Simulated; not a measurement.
The calculation used an electronic-structure code, DFT PBE, scalar-relativistic, plane waves, PAW. All cells share a 420 eV cutoff and Γ-centred k meshes spaced at most about 0.3 Å⁻¹ (about 0.25 or finer for metals, 2π included). No spin polarisation.

All energies are static (0 K, no zero-point motion).

Compare these two cells of SnF5, each relaxed at this level.

1. Space group R-3m (No. 166), trigonal, a = 4.295 Å, c = 11.388 Å. Sn has 6 F at 2.27 Å and 6 F at 2.50 Å; F on a site of symmetry 2/m has 4 F at 2.15 Å, 2 Sn at 2.27 Å and 6 F at 2.55–2.66 Å; around F on a site of symmetry 3m lie 3 Sn at 2.50 Å, 12 F at 2.55–2.66 Å and 1 F at 3.13 Å.

2. Space group P-62m (No. 189), hexagonal, a = 4.741 Å, c = 3.369 Å. Sn is surrounded by 6 F at 2.16 Å and 6 F at 2.74 Å; F on a site of symmetry m2m has 2 Sn at 2.16 Å and 6 F at 2.33–2.40 Å; F on a site of symmetry -6 is surrounded by 6 F at 2.40 Å, 3 Sn at 2.74 Å and 3 F at 2.74 Å.

Question: Which is lower in energy, and by how much?

Answer: Cell 2 is lower, by 101 meV/atom. Cell 1 has space group R-3m (No. 166), 10.1 Å³/atom and no gap on its mesh; cell 2 has space group P-62m (No. 189), 10.9 Å³/atom and no gap. Counting F atoms around Sn (those within 1.25 times the shortest such distance or 1.15 times the sum of covalent radii; a plus sign parts nearer from farther groups), cell 1 has Sn 6+6 and cell 2 has Sn 6. Both come from invented guesses. The lowest form computed isn't among them: it has space group P4/mmm (No. 123), 21.4 Å³/atom and lies 0.37 eV/atom below the best shown.

No dispersion correction is applied, so the spacing and binding between layers, chains or molecules are poorly described (P-62m), and this can change margins and order among such cells. In R-3m, P-62m an odd number of electrons in the primitive cell allows no gap without spin; a larger cell or a magnetic state could open one. A magnetic state wasn't ruled out in cells without spin, among them R-3m, P-62m. Cells relaxed within their symmetry can be saddle points. Some structure types and database cells were kept out of the candidates from the start, so a known form may be missing.
